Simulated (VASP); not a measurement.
# CdSe (P6_3mc) in VASP: notebook, part 2 of 3

VASP 6.6.1. The steps go on from the part before.

## Step 3: Single point, r2SCAN (28.00 Å³/atom)

This run uses another cell than the first one, of 28.00 Å³/atom.

File POSCAR:

```
CdSe
1.0
    4.2968878977      0.0000000000      0.0000000000
   -2.1484439488      3.7212140766      0.0000000000
    0.0000000000      0.0000000000      7.0046257945
Cd Se
2 2
Direct
    0.3333333333      0.6666666667      0.0045109626
    0.6666666667      0.3333333333      0.5045109626
    0.3333333333      0.6666666667      0.3804890374
    0.6666666667      0.3333333333      0.8804890374
```

File INCAR.step1:

```
PREC = Accurate
ENCUT = 520
ISMEAR = 0
SIGMA = 0.02
LREAL = F
LASPH = T
NELM = 80
NBANDS = 26
GGA = PE
ALGO = Normal
EDIFF = 1E-4
LWAVE = T
LCHARG = F
```

File INCAR.step2:

```
PREC = Accurate
ENCUT = 520
EDIFF = 1E-6
ISMEAR = 0
SIGMA = 0.02
LREAL = F
LASPH = T
NELM = 80
ALGO = Normal
ISIF = 2
LWAVE = F
LCHARG = F
METAGGA = R2SCAN
LMIXTAU = T
NBANDS = 26
ISTART = 1
```

File KPOINTS:

```
regular mesh
0
Gamma
  6 6 4
```

Potentials or basis: VASP PAW PBE potentials, release 64 (Cd, Se).

Started as:

```sh
> cat potpaw_PBE.64/Cd/POTCAR potpaw_PBE.64/Se/POTCAR > POTCAR
> cp INCAR.step1 INCAR
> mpirun -np 1 vasp_std > vasp.out
> cp INCAR.step2 INCAR
> mpirun -np 1 vasp_std > vasp.out
```

Wall time 90 s (1 thread of Intel Xeon 6975P-C (Granite Rapids), shared host); peak memory 0.26 GiB.

It converged, with:

```yaml
Free_energy: -71.8063 eV
Pressure: 2.0 GPa
Largest_force: 0.004 eV/Å
Band_gap_on_the_k_mesh: 1.17 eV
```

Forces on the atoms (eV/Å):
```
Cd   0.000  0.000  0.004
Cd   0.000  0.000  0.004
Se   0.000  0.000 -0.004
Se   0.000  0.000 -0.004
```

Levels at points of the mesh, in eV from the valence-band top:
```tsv
k point	band 15	band 16	band 17	band 18	band 19	band 20	band 21	band 22
(0.00, 0.00, 0.00)	-0.78	-0.05	0.00	0.00	1.17	2.67	6.38	6.38
(0.50, 0.00, 0.00)	-2.72	-1.91	-1.36	-0.77	3.70	3.70	5.09	6.67
(0.00, 0.00, 0.50)	-0.41	-0.41	-0.41	-0.41	2.85	2.85	6.32	6.32
(0.50, 0.00, 0.50)	-1.39	-1.39	-1.38	-1.38	3.35	3.35	5.28	5.28
```

Caveat: the PAW data sets were made with another functional, which shifts forces and pressure a little.

## Step 4: Single point, r2SCAN

This run uses another cell than the first one, of 28.87 Å³/atom.

File POSCAR:

```
CdSe
1.0
    4.3407367210      0.0000000000      0.0000000000
   -2.1703683605      3.7591882716      0.0000000000
    0.0000000000      0.0000000000      7.0761065049
Cd Se
2 2
Direct
    0.3333333333      0.6666666667      0.0045109626
    0.6666666667      0.3333333333      0.5045109626
    0.3333333333      0.6666666667      0.3804890374
    0.6666666667      0.3333333333      0.8804890374
```

File INCAR.step1:

```
  PREC = Accurate
  ENCUT = 520
  ISMEAR = 0
  SIGMA = 0.02
  LREAL = F
  LASPH = T
  NELM = 60
  NBANDS = 26
  GGA = PE
  ALGO = Normal
  EDIFF = 1E-4
  LWAVE = T
  LCHARG = F
```

File INCAR.step2:

```
  PREC = Accurate
  ENCUT = 520
  EDIFF = 1E-7
  ISMEAR = 0
  SIGMA = 0.02
  LREAL = F
  LASPH = T
  NELM = 60
  ALGO = Normal
  ISIF = 2
  LWAVE = F
  LCHARG = F
  METAGGA = R2SCAN
  LMIXTAU = T
  NBANDS = 26
  ISTART = 1
```

File KPOINTS:

```
Automatic mesh
0
Gamma
  6 6 4
```

Potentials or basis: VASP PAW PBE potentials, release 64 (Cd, Se).

Started as:

```sh
> cat potpaw_PBE.64/Cd/POTCAR potpaw_PBE.64/Se/POTCAR > POTCAR
> cp INCAR.step1 INCAR
> mpirun -np 1 vasp_std > vasp.out
> cp INCAR.step2 INCAR
> mpirun -np 1 vasp_std > vasp.out
```

OUTCAR:

```text
PREC = Accurate
   ENCUT = 520
   EDIFF = 1E-7
   ISMEAR = 0
   LREAL = F
   LASPH = T
   NELM = 60
   ISIF = 2
   METAGGA = R2SCAN
   ISTART = 1

 ion  position               nearest neighbor table
   1  0.333  0.667  0.005-   4 2.66   4 2.66   4 2.66   3 2.66
   2  0.667  0.333  0.505-   3 2.66   3 2.66   3 2.66   4 2.66
   3  0.333  0.667  0.380-   2 2.66   2 2.66   2 2.66   1 2.66
   4  0.667  0.333  0.880-   1 2.66   1 2.66   1 2.66   2 2.66

  LATTYP: Found a hexagonal cell.
 ALAT       =     4.3407367210
 C/A-ratio  =     1.6301625645

  Lattice vectors:

 A1 = (   4.3407367210,   0.0000000000,   0.0000000000)
 A2 = (  -2.1703683605,   3.7591882716,   0.0000000000)
 A3 = (   0.0000000000,   0.0000000000,   7.0761065049)

Analysis of symmetry for initial positions (statically):
=====================================================================
 Subroutine PRICEL returns:
 Original cell was already a primitive cell.

 Routine SETGRP: Setting up the symmetry group for a
 hexagonal supercell.

 Subroutine GETGRP returns: Found 12 space group operations
 (whereof  6 operations were pure point group operations)
 out of a pool of 24 trial point group operations.

The static configuration has the point symmetry C_3v.
 The point group associated with its full space group is C_6v.

Analysis of symmetry for dynamics (positions and initial velocities):
=====================================================================
 Subroutine PRICEL returns:
 Original cell was already a primitive cell.

 Routine SETGRP: Setting up the symmetry group for a
 hexagonal supercell.

 Subroutine GETGRP returns: Found 12 space group operations
 (whereof  6 operations were pure point group operations)
 out of a pool of 24 trial point group operations.

The dynamic configuration has the point symmetry C_3v.
 The point group associated with its full space group is C_6v.

 Subroutine INISYM returns: Found 12 space group operations
 (whereof  6 operations are pure point group operations),
 and found     1 'primitive' translations

----------------------------------------------------------------------------------------

                                     Primitive cell

  volume of cell :     115.4654

  direct lattice vectors                    reciprocal lattice vectors
     4.340736721  0.000000000  0.000000000     0.230375640  0.133007438  0.000000000
    -2.170368360  3.759188272  0.000000000     0.000000000  0.266014875  0.000000000
     0.000000000  0.000000000  7.076106505     0.000000000  0.000000000  0.141320654

  length of vectors
     4.340736721  4.340736721  7.076106505     0.266014875  0.266014875  0.141320654

  position of ions in fractional coordinates (direct lattice)
     0.333333333  0.666666667  0.004510963
     0.666666667  0.333333333  0.504510963
     0.333333333  0.666666667  0.380489037
     0.666666667  0.333333333  0.880489037

  ion indices of the primitive-cell ions
   primitive index   ion index
                 1           1
                 2           2
                 3           3
                 4           4

----------------------------------------------------------------------------------------

 KPOINTS: Automatic mesh

Automatic generation of k-mesh.
 Grid dimensions read from file:
 generate k-points for:    6    6    4

 Generating k-lattice:

  Cartesian coordinates                     Fractional coordinates (reciprocal lattice)
     0.038395940  0.022167906  0.000000000     0.166666667  0.000000000  0.000000000
     0.000000000  0.044335813  0.000000000     0.000000000  0.166666667  0.000000000
     0.000000000  0.000000000  0.035330164     0.000000000  0.000000000  0.250000000

  Length of vectors
     0.044335813  0.044335813  0.035330164

  Shift w.r.t. Gamma in fractional coordinates (k-lattice)
     0.000000000  0.000000000  0.000000000

 Subroutine IBZKPT returns following result:
 ===========================================

 Found     21 irreducible k-points:

 Following reciprocal coordinates:
            Coordinates               Weight
  0.000000  0.000000  0.000000      1.000000
  0.166667 -0.000000  0.000000      6.000000
  0.333333 -0.000000  0.000000      6.000000
  0.500000  0.000000  0.000000      3.000000
  0.166667  0.166667  0.000000      6.000000
  0.333333  0.166667  0.000000     12.000000
[... 13 lines left out ...]
  0.333333  0.166667  0.500000     12.000000
  0.333333  0.333333  0.500000      2.000000
   k-points           NKPTS =     21   k-points in BZ     NKDIM =     21   number of bands    NBANDS=     26
   number of dos      NEDOS =    301   number of ions     NIONS =      4
   total plane-waves  NPLWV =  55296
   dimension x,y,z NGX =    32 NGY =   32 NGZ =   54
   dimension x,y,z NGXF=    64 NGYF=   64 NGZF=  108
   ions per type =               2   2
   NGX,Y,Z   is equivalent  to a cutoff of  12.26, 12.26, 12.69 a.u.
   NGXF,Y,Z  is equivalent  to a cutoff of  24.51, 24.51, 25.37 a.u.
 SYSTEM =  unknown system
   PREC   = accura    normal or accurate (medium, high low for compatibility)
   ISTART =      1    job   : 0-new  1-cont  2-samecut
   ICHARG =      0    charge: 1-file 2-atom 10-const
   ISPIN  =      1    spin polarized calculation?
   LNONCOLLINEAR =      F non collinear calculations
   LSORBIT =      F    spin-orbit coupling
   LASPH  =      T    aspherical Exc in radial PAW
   ENCUT  =  520.0 eV  38.22 Ry    6.18 a.u.   8.07  8.07 13.16*2*pi/ulx,y,z
   NELM   =     60;   NELMIN=  2; NELMDL=  0     # of ELM steps
   EDIFF  = 0.1E-06   stopping-criterion for ELM
   LREAL  =      F    real-space projection
   EDIFFG = 0.1E-05   stopping-criterion for IOM
   NSW    =      0    number of steps for IOM
   IBRION =     -1    ionic relax: 0-MD 1-quasi-New 2-CG
   NFREE  =      0    steps in history (QN), initial steepest desc. (CG)
   ISIF   =      2    stress and relaxation
   ISYM   =      2    0-nonsym 1-usesym 2-fastsym
   POTIM  = 0.5000    time-step for ionic-motion
   TEBEG  =    0.0;   TEEND  =   0.0 temperature during run
   PSTRESS=    0.0 pullay stress
   NELECT =      36.0000    total number of electrons
   NUPDOWN=      -1.0000    fix difference up-down
   EMIN   =  10.00;   EMAX   =-10.00  energy-range for DOS
   EFERMI =   0.00;   METHOD = LEGACY
   ISMEAR =     0;   SIGMA  =   0.02  broadening in eV -4-tet -1-fermi 0-gaus
   EFERMI_NEDOS =   21; number of points for ismear=-14 and -15
   IALGO  =     38    algorithm
   IMIX   =      4    mixing-type and parameters
     AMIX     =   0.40;   BMIX     =  1.00
     AMIX_MAG =   1.60;   BMIX_MAG =  1.00
  volume/ion in A,a.u.               =      28.87       194.80
  Fermi-wavevector in a.u.,A,eV,Ry     =   1.110090  2.097767 16.766471  1.232301
  Thomas-Fermi vector in A             =   2.246638
   LORBIT       =      0    0 simple, 1 ext, 2 COOP (PROOUT), +10 PAW based schemes
   METAGGA = R2SCAN    functional components
   LHFCALC =     F    Hartree Fock is set to
   AEXX    =    0.0000 exact exchange contribution
   IVDW    =     0    specifies the selected vdW correction
   LEPSILON=     F    determine dielectric tensor
   LRPA    =     F    only Hartree local field effects (RPA)
 non-spin polarized calculation
 Gauss-broadening in eV      SIGMA  =   0.02
  energy-cutoff  :      520.00
  volume of cell :      115.47
 maximum number of plane-waves:      3126
   NGX = 17   NGY = 17   NGZ = 27

 number of electron      35.9999987 magnetization

 Free energy of the ion-electron system (eV)
  ---------------------------------------------------
  ext. energy  EPLUGINS =         0.00000000
  ---------------------------------------------------
  free energy    TOTEN  =       -71.82979314 eV

  energy without entropy =      -71.82979314  energy(sigma->0) =      -71.82979314

 E-fermi :   0.5612     XC(G=0):  -9.2966

 val. band max:        0.4439468500   @ k =   0.0000   0.0000   0.0000
 cond. band min:       1.5379133176   @ k =   0.0000   0.0000   0.0000
 fundamental gap:      1.0939664676
 Fermi energy:         0.5611624802

 k-point     1 :       0.0000    0.0000    0.0000
  band No.  band energies     occupation
      1     -12.4336      2.00000
      2     -12.0710      2.00000
      3      -7.6323      2.00000
      4      -7.6263      2.00000
      5      -7.6263      2.00000
      6      -7.5578      2.00000
[... 598 lines left out ...]
     25       9.8124      0.00000
     26       9.8339      0.00000

------------------------ aborting loop because EDIFF is reached ----------------------------------------

  FORCE on cell =-STRESS in cart. coord.  units (eV):
  Direction    XX          YY          ZZ          XY          YZ          ZX
  --------------------------------------------------------------------------------------
  -------------------------------------------------------------------------------------
  Total        0.1757992      0.1757992      0.1804453      0.0000000      0.0000000      0.0000000
  in kB        2.4393577      2.4393577      2.5038265      0.0000000      0.0000000      0.0000000
  external PRESSURE =       2.4608473 kB  Pullay stress =       0.0000000 kB

 VOLUME and BASIS-vectors are now :
 -----------------------------------------------------------------------------
  energy-cutoff  :      520.00
  volume of cell :      115.47
      direct lattice vectors                 reciprocal lattice vectors
     4.340736721  0.000000000  0.000000000     0.230375640  0.133007438  0.000000000
    -2.170368360  3.759188272  0.000000000     0.000000000  0.266014875  0.000000000
     0.000000000  0.000000000  7.076106505     0.000000000  0.000000000  0.141320654

 POSITION                                       TOTAL-FORCE (eV/Angst)
 -----------------------------------------------------------------------------------
     -0.00000      2.50613      0.03192        -0.000000      0.000000      0.001158
      2.17037      1.25306      3.56997         0.000000     -0.000000      0.001158
     -0.00000      2.50613      2.69238         0.000000      0.000000     -0.001158
      2.17037      1.25306      6.23043         0.000000      0.000000     -0.001158
 -----------------------------------------------------------------------------------
    total drift:                               -0.000000      0.000000      0.002959

  FREE ENERGIE OF THE ION-ELECTRON SYSTEM (eV)
  ---------------------------------------------------
  free  energy   TOTEN  =       -71.8297931414 eV

  energy  without entropy=      -71.8297931414  energy(sigma->0) =      -71.82979314
```

Wall time 1.7 min (1 thread of Intel Xeon 6975P-C (Granite Rapids), shared host); peak memory 0.26 GiB.

Results:

| Property | Result |
| --- | --- |
| Free energy | -71.8298 eV |
| Pressure | 0.2 GPa |
| Band gap on the k mesh | 1.09 eV |

Levels at points of the mesh, in eV from the valence-band top:
```tsv
k point	band 15	band 16	band 17	band 18	band 19	band 20	band 21	band 22
(0.00, 0.00, 0.00)	-0.74	-0.04	0.00	0.00	1.09	2.63	6.38	6.38
(0.50, 0.00, 0.00)	-2.58	-1.80	-1.28	-0.73	3.63	3.71	5.09	6.55
(0.00, 0.00, 0.50)	-0.38	-0.38	-0.38	-0.38	2.78	2.78	6.27	6.27
(0.50, 0.00, 0.50)	-1.31	-1.31	-1.31	-1.31	3.33	3.33	5.27	5.27
```

Caveat: the PAW data sets were made with another functional, which shifts forces and pressure a little.

## Step 5: Single point, r2SCAN

This run uses another cell than the first one, of 28.87 Å³/atom.

POSCAR is that of step 4.

File INCAR.step1:

```
SYSTEM = CdSe
ALGO = Normal
EDIFF = 1E-4
ENCUT = 520
GGA = PE
ISMEAR = 0
LASPH = .True.
LCHARG = .False.
LREAL = .False.
LWAVE = .True.
NBANDS = 26
NELM = 80
PREC = Accurate
SIGMA = 0.02
```

File INCAR.step2:

```
SYSTEM = CdSe
ALGO = Normal
EDIFF = 1E-6
ENCUT = 520
ISIF = 2
ISMEAR = 0
ISTART = 1
LASPH = .True.
LCHARG = .True.
LELF = .True.
LMIXTAU = .True.
LREAL = .False.
LVHAR = .True.
LWAVE = .False.
METAGGA = R2SCAN
NBANDS = 26
NELM = 80
PREC = Accurate
SIGMA = 0.02
```

File KPOINTS:

```
k-points
0
Gamma
  6 6 4
  0 0 0
```

Started as:

```sh
> cat potpaw_PBE.64/Cd/POTCAR potpaw_PBE.64/Se/POTCAR > POTCAR
> cp INCAR.step1 INCAR
> mpirun -np 1 vasp_std > vasp.out
> cp INCAR.step2 INCAR
> mpirun -np 1 vasp_std > vasp.out
```

It took 79 s on 1 thread of Intel Xeon 6975P-C (Granite Rapids), shared host; peak memory 0.26 GiB.

It converged, with:

| Quantity | Value |
| --- | --- |
| Free energy | -71.8298 eV |
| Pressure | 0.2 GPa |
| Band gap on the k mesh | 1.09 eV |

Levels at points of the mesh, in eV from the valence-band top:
| k point | band 15 | band 16 | band 17 | band 18 | band 19 | band 20 | band 21 | band 22 |
| --- | --- | --- | --- | --- | --- | --- | --- | --- |
| (0.00, 0.00, 0.00) | -0.74 | -0.04 | 0.00 | 0.00 | 1.09 | 2.63 | 6.38 | 6.38 |
| (0.50, 0.00, 0.00) | -2.58 | -1.80 | -1.28 | -0.73 | 3.63 | 3.70 | 5.09 | 6.55 |
| (0.00, 0.00, 0.50) | -0.38 | -0.38 | -0.38 | -0.38 | 2.78 | 2.78 | 6.27 | 6.27 |
| (0.50, 0.00, 0.50) | -1.31 | -1.31 | -1.31 | -1.31 | 3.33 | 3.33 | 5.27 | 5.27 |

Caveat: the PAW data sets were made with another functional, which shifts forces and pressure a little.

(Part 2 of 3 ends here.)
